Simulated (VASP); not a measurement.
Here is a VASP 6.6.1 calculation.

File INCAR:

```
ALGO     = Fast           # electronic algorithm
EDIFF    = 1E-6           # SCF threshold, eV
EDIFFG   = -0.005         # ionic threshold
ENCUT    = 600            # plane-wave cutoff, eV
GGA      = PE             # functional
IBRION   = 2              # ionic algorithm
ISIF     = 3              # what is computed and relaxed
ISMEAR   = -1             # smearing method
LASPH    = T              # aspherical terms in the spheres
LCHARG   = F              # write CHGCAR
LREAL    = F              # projectors in reciprocal space
LWAVE    = F              # write WAVECAR
NELM     = 100            # most SCF steps
NSW      = 80             # ionic steps
PREC     = Accurate       # precision mode
SIGMA    = 0.02           # smearing width, eV
```

File KPOINTS:

```
k-points
0
Gamma
  12 12 6
```

Contents of POSCAR:

```
AlP
1.0
    3.8551899926      0.0000000000      0.0000000000
   -1.9275949963      3.3386924700      0.0000000000
    0.0000000000      0.0000000000      4.8187314000
Al P
2 2
Direct
    0.3333333333      0.6666666667      0.2500000000
    0.6666666667      0.3333333333      0.7500000000
    0.6666666667      0.3333333333      0.2500000000
    0.3333333333      0.6666666667      0.7500000000
```

Potentials or basis: VASP PAW PBE potentials, release 64 (Al, P).

Command:

```bash
$ cat potpaw_PBE.64/Al/POTCAR potpaw_PBE.64/P/POTCAR > POTCAR
$ mpirun -np 1 vasp_std > vasp.out
```

(1) Estimate the space group after relaxing (to 0.05 Å).

(2) Estimate the band gap on the k mesh.

(3) What does it give for the relaxed volume?

(4) What does it give for the relaxed cell?

Results:

(1) P6_3/mmc (No. 194).

(2) none (metal or under the smearing width).

(3) 19.88 Å³/atom.

(4) a = 4.084 Å, b = 4.084 Å, c = 5.505 Å, α = 90.00°, β = 90.00°, γ = 120.00°.

Caveat: the volume moved by over 15 % at a fixed basis, so the end points are rough.

Time and hardware: the PBE cell relaxation behind this (4 atoms in its input) took 3.3 min (wall time) on one MPI rank of AMD EPYC 9R45 (Zen 5). The host was shared with other jobs, which can slow a run.
